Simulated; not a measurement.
Here is an unrelaxed guess for Ti3N2O.

```cif
data_structure
_symmetry_space_group_name_H-M 'P-3m1'
_symmetry_Int_Tables_number 164
_cell_length_a 3.2441
_cell_length_b 3.2441
_cell_length_c 7.9465
_cell_angle_alpha 90.000
_cell_angle_beta 90.000
_cell_angle_gamma 120.000
_cell_volume 72.43
loop_
_atom_site_label
_atom_site_type_symbol
_atom_site_symmetry_multiplicity
_atom_site_Wyckoff_symbol
_atom_site_fract_x
_atom_site_fract_y
_atom_site_fract_z
_atom_site_occupancy
Ti1 Ti 2 d 0.33333 0.66667 0.66667 1
Ti2 Ti 1 a 0.00000 0.00000 0.00000 1
N1 N 2 d 0.33333 0.66667 0.16667 1
O1 O 1 b 0.00000 0.00000 0.50000 1
```

Theory: DFT PBE, scalar-relativistic, plane waves, PAW. Settings: cutoff 420 eV, Γ-centred mesh 6×6×2 on the computed 6-atom cell, Gaussian smearing of 0.10 eV; collinear spin from starting moments 1.0 1.0 1.0 0.0 0.0 0.0 μB.

Energies over the elements count from the elements' standard structures at the same level (N₂, O₂ as molecules), with no fitted energy shifts.

Q: Estimate its pressure, forces and energy as it stands.

A: The pressure is -35.7 GPa (the mean over three directions, positive in compression), the largest force is 1.51 eV/Å, and the energy is −1.59 eV/atom against the elements. The shortest distance is 2.29 Å.

Q: Is it a good guess?

A: A rough one: relaxing gains about 0.36 eV/atom (the start's value is from the coarse mesh, so the gain is rough) in 19 ionic steps and ends at −1.95 eV/atom on the finer mesh. The symmetry stays P-3m1 (No. 164). The volume per atom shrinks by 19.5 %, from 12.1 to 9.7 Å³. The shortest distance goes from 2.29 Å (Ti–N and Ti–O) to 2.07 Å (Ti–N). Conventional cell: a = 3.004 Å, c = 7.455 Å. Ti on a site of symmetry 3m has 3 N at 2.07 Å and 3 O at 2.20 Å; N has 6 Ti at 2.07–2.13 Å; O has 6 Ti at 2.20 Å; 1 more site not described.

The last run used a 12×12×6 mesh (in the run's order of axes) for its 6-atom cell and Gaussian smearing of 0.10 eV. The relaxation can't lower the symmetry of the start, and the grade says only how near the guess is to its own end. Symmetry constrained the relaxation, so the result can be a saddle point.

Wall time of the runs with 6 atoms in the input, where recorded: PBE single point, 21 s; PBE cell relaxation (3 runs), 32 s to 2.9 min each. They ran on one thread of Intel Xeon at 2.5 GHz (Skylake/Cascade Lake). Launch command: `dft run input.yaml --threads 1 --pin off --max-ram 2560MiB --backend cpu --events-out ev --progress --plain --runs-dir out`. The times give a sense of scale, and aren't a controlled comparison. The hosts were shared, and the program was a development build.
